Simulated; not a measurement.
Wurtzite BP, relaxed with r2SCAN. It is hexagonal, P6_3mc (No. 186); conventional cell a = 3.191 Å, c = 5.295 Å, 11.67 Å³ an atom. Around B lie 4 P at 1.96–1.98 Å; around P lie 4 B at 1.96–1.98 Å.

The axes x, y and z are those of this cell:
```
B P
1.0
     3.19081    0.00000    0.00000
    -1.59541    2.76333    0.00000
     0.00000    0.00000    5.29537
B P
2 2
Cartesian
  0.0000 1.8422 0.0023
  1.5954 0.9211 2.6500
  0.0000 1.8422 1.9835
  1.5954 0.9211 4.6312
```

Unstrained: With PBE the valence top lies at Γ and the conduction bottom at K, 1.038 eV higher; the smallest vertical gap, at Γ, is 2.745 eV. With r2SCAN the valence top lies at Γ and the conduction bottom at K, 1.192 eV higher; the smallest vertical gap, at Γ, is 2.902 eV. The HSE06 gap is indirect, 1.701 eV (Γ to K), below the direct gap of 3.625 eV at Γ. Meshes: PBE 12×12×6, r2SCAN 12×12×6, HSE06 6×6×4. Strains are changes of length per length, and xy shears are angles. After each strain the atoms were relaxed again with r2SCAN within the symmetry that the strain leaves, so tilts or polar shifts that break it weren't tested; points keep the names that they have in the unstrained zone. (Calculated; spin-unpolarised; the phase may be known or hypothetical.)

(1) Apply uniaxial +5.0 % along x, other directions held. How far does the gap move, against the unstrained cell?

(2) Apply xy shear, engineering strain (angle) +0.5 %. How far does the gap move, against the unstrained cell?

(3) For epitaxial +5.0 % in the xy plane, how far does the free direction move, and what happens to the gap?

(4) Apply isotropic -1.0 % on every length. How far does the gap move, against the unstrained cell?

(5) Order the strained cells by their HSE06 gap, smallest first.
A. uniaxial +5.0 % along x, other directions held
B. xy shear, engineering strain (angle) +0.5 %
C. isotropic -1.0 % on every length
D. epitaxial +5.0 % in the xy plane

## Answers

(1) PBE: the gap goes from 1.038 to 0.440 eV (-0.598 eV); the edges move from Γ → K to Γ → M [(0, 1/2, 0)]; the M points, equivalent before, split by 790 meV, and the conduction bottom lies at those like (0, 1/2, 0); with r2SCAN the top three valence levels at Γ, grouped 2+1 from the top over 468 meV, become 1+1+1 over 480 meV. r2SCAN: the gap goes from 1.192 to 0.569 eV (-0.623 eV); the edges move from Γ → K to Γ → M [(0, 1/2, 0)]; the M points, equivalent before, split by 836 meV, and the conduction bottom lies at those like (0, 1/2, 0). HSE06: the gap goes from 1.701 to 1.124 eV (-0.577 eV); the edges move from Γ → K to Γ → M [(0, 1/2, 0)]; the M points, equivalent before, split by 825 meV, and the conduction bottom lies at those like (0, 1/2, 0). The r2SCAN energy rises by 35.2 meV an atom.

(2) PBE: the gap goes from 1.038 to 1.016 eV (-0.022 eV); with r2SCAN the top three valence levels at Γ, grouped 2+1 from the top over 468 meV, become 1+1+1 over 490 meV. r2SCAN: the gap goes from 1.192 to 1.169 eV (-0.023 eV). HSE06: the gap goes from 1.701 to 1.679 eV (-0.022 eV). The r2SCAN energy rises by 0.2 meV an atom.

(3) The normal strain at zero normal stress is -0.30 %, 0.06 of the in-plane strain with the sign turned. PBE: the gap goes from 1.038 to 1.003 eV (-0.035 eV); the edges move from Γ → K to Γ → M; with r2SCAN the top three valence levels at Γ, grouped 2+1 from the top over 468 meV, become 2+1 over 238 meV. r2SCAN: the gap goes from 1.192 to 1.158 eV (-0.034 eV); the edges move from Γ → K to Γ → M. HSE06: the gap goes from 1.701 to 1.700 eV (-0.001 eV); the edges move from Γ → K to Γ → M.

(4) PBE: the gap goes from 1.038 to 0.897 eV (-0.141 eV); with r2SCAN the top three valence levels at Γ, grouped 2+1 from the top over 468 meV, become 2+1 over 500 meV. r2SCAN: the gap goes from 1.192 to 1.051 eV (-0.141 eV). HSE06: the gap goes from 1.701 to 1.553 eV (-0.148 eV). The r2SCAN energy rises by 5.7 meV an atom.

(5) A (1.12 eV), C (1.55 eV), B (1.68 eV), D (1.70 eV).

The meshes of the hybrids are coarse, so their gaps aren't converged to the digits shown.

The splittings at Γ are without spin-orbit coupling, which regroups them where it is of like size or larger.

Wall times with 4 atoms in the input: PBE single point (5 runs), 3.1 to 13 s each; r2SCAN single point (5 runs), 6.2 to 31 s each; HSE06 single point (5 runs), 35 to 61 s each. They ran on 2 threads (processor not recorded). Launch command: `dft run input.yaml --threads 2 --pin off --max-ram 2211MiB --backend cpu --events-out ev --progress --plain --runs-dir out`. The times give a sense of scale, and aren't a controlled comparison. The program was a development build.
